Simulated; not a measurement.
Sb2Se5 polymorphs, one row open

The calculation used DFT PBE, scalar-relativistic, plane waves, PAW. All cells share a 420 eV cutoff and Γ-centred k meshes spaced about 0.3 Å⁻¹ or finer (0.25 for metals, 2π included). No spin polarisation.

Temperature and zero-point effects are left out. Rows are sorted by volume; energies count from the lowest form computed. Coordination counts Se atoms around Sb (those within 1.25 times the shortest such distance or 1.15 times the sum of covalent radii).

```tsv
row	form	source	atoms	coordination	V (Å³/atom)	gap on mesh (eV)	ΔE (meV/atom)
1	R-3m	invented	7	Sb 6	26.1	0	98
2	C2/m	invented	7	Sb 6	27.1	0	79
3	R-3m	invented	7	Sb 6	27.7	0	?
4	P-3m1	invented	7	Sb 6	30.9	0	55
5	C2/m	invented	7	Sb 3	38.1	1.46	0
```

The cell of row 3:

```cif
data_structure
_symmetry_space_group_name_H-M 'R-3m:H'
_symmetry_Int_Tables_number 166
_cell_length_a 4.1825
_cell_length_b 4.1825
_cell_length_c 38.4611
_cell_angle_alpha 90.000
_cell_angle_beta 90.000
_cell_angle_gamma 120.000
_cell_volume 582.68
loop_
_atom_site_label
_atom_site_type_symbol
_atom_site_symmetry_multiplicity
_atom_site_Wyckoff_symbol
_atom_site_fract_x
_atom_site_fract_y
_atom_site_fract_z
_atom_site_occupancy
Sb1 Sb 6 c 0.33333 0.66667 0.91526 1
Se1 Se 6 c 0.66667 0.33333 0.96047 1
Se2 Se 6 c 0.33333 0.66667 0.78913 1
Se3 Se 3 a 0.00000 0.00000 0.00000 1
```

Problem. Estimate the missing energy, and say where the row ranks.

Solution. 101 meV/atom, which puts it level, within the accuracy, with row 1, the highest in the table. Counting Se atoms around Sb, row 3 has Sb 6 and the lowest form (row 5) has Sb 3.

An observed structure of this formula, if there is one, may be missing.

For metals, differences of a few meV/atom aren't resolved. No dispersion correction is applied, so the spacing and binding between layers, chains or molecules are poorly described (C2/m at 38.1 Å³/atom, P-3m1, R-3m at 26.1 Å³/atom, R-3m at 27.7 Å³/atom), and this can change margins and order among such cells. Spin–orbit coupling, which can matter for Sb, is left out. Kohn–Sham gaps at this level usually fall short of measured ones. The missing spin–orbit coupling can work the other way here. Cells relaxed within their symmetry can be saddle points. Some types were kept out of the candidates beforehand, so the set may lack a known form.

The three-coordinate C2/m form is the lowest in energy and the only one with a gap, 1.46 eV; every six-coordinate form is higher and has no gap on the mesh. Energy falls as volume grows, except in row 3, which lies level with the densest form despite its larger cell.

A likely reason is that antimony stays close to Sb(III), with three short covalent bonds and a stereochemically active lone pair, while the excess selenium is taken up in Se–Se bonds. Missing dispersion attraction would also favour the most open cell, and the table can't separate the two effects. In row 3 the coordinates show a central selenium sheet bonded only to other selenium, at distances well beyond a normal single bond. Such stretched, delocalised contacts probably explain both its high energy and its metallic character.

The ranking doesn't show whether any form is stable against separation into Sb2Se3 and selenium.

Run times: 10 of the runs behind this (inputs of 7 atoms; 1 unconverged or failed) lasted 14 s to 11 min of wall time each (median 90 s), on one thread of Intel Xeon 6975P-C (Granite Rapids). Launch command: `dft run input.yaml --threads 1 --pin off --max-ram 2560MiB --backend cpu --events-out ev --progress --plain --runs-dir out`. The hosts were shared with other jobs. The program was a development build.
